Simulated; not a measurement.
**ZnP, a cell with some sites substituted**

```yaml
crystal:
  lattice:
    - [0.00017, 2.29418, 2.29275]
    - [2.29043, -0.00026, 2.29318]
    - [2.28735, 2.29153, 0.00282]
  atoms:
    - { symbol: P, position: [0.45169, 0.57594, 0.50233] }
    - { symbol: Zn, position: [0.01703, 0.01094, 0.98591] }
```

The numbers come from plane-wave PAW DFT: PBE, no spin polarisation, 420 eV, 7×7×7 (shifted by 0, 0.5, 0 steps) k points, fermi-dirac occupations (width 0.1 eV). Nothing was relaxed.

**Formation energy.** 0.78 eV an atom against the elements' usual phases (free molecules for gases, crystals otherwise, with no correction for O₂ or N₂), so at this geometry it isn't bound against them. Relaxing would lower it.
**Charges.** Bader charges in e: Zn +0.50, P -0.50. In the mean Zn gives up most and P takes most.
**Forces.** The largest is on P1 (and as large on other atoms): 2.56 eV/Å, components (-2.29, 1.15, 0.02). It makes 150° with the line to a nearest neighbour, Zn2 at 2.11 Å, pointing away from it.
**Electronic structure.** It is a metal, with about 0.7 states/eV a cell as the mean within 0.25 eV of the Fermi level, mostly P p (82 %).

Origin: a cell with some sites substituted, so it need not be a known compound. Caveats: the k mesh is coarse if the cell is a metal; atoms or cell far from equilibrium.

Cost: the run behind this (2 atoms in its input) took 32 s (wall time) on 2 threads (processor not recorded). Command: `dft run input.yaml --threads 2 --pin off --max-ram 2560MiB --backend cpu --events-out ev --progress --plain --runs-dir out`. The program was a development build.
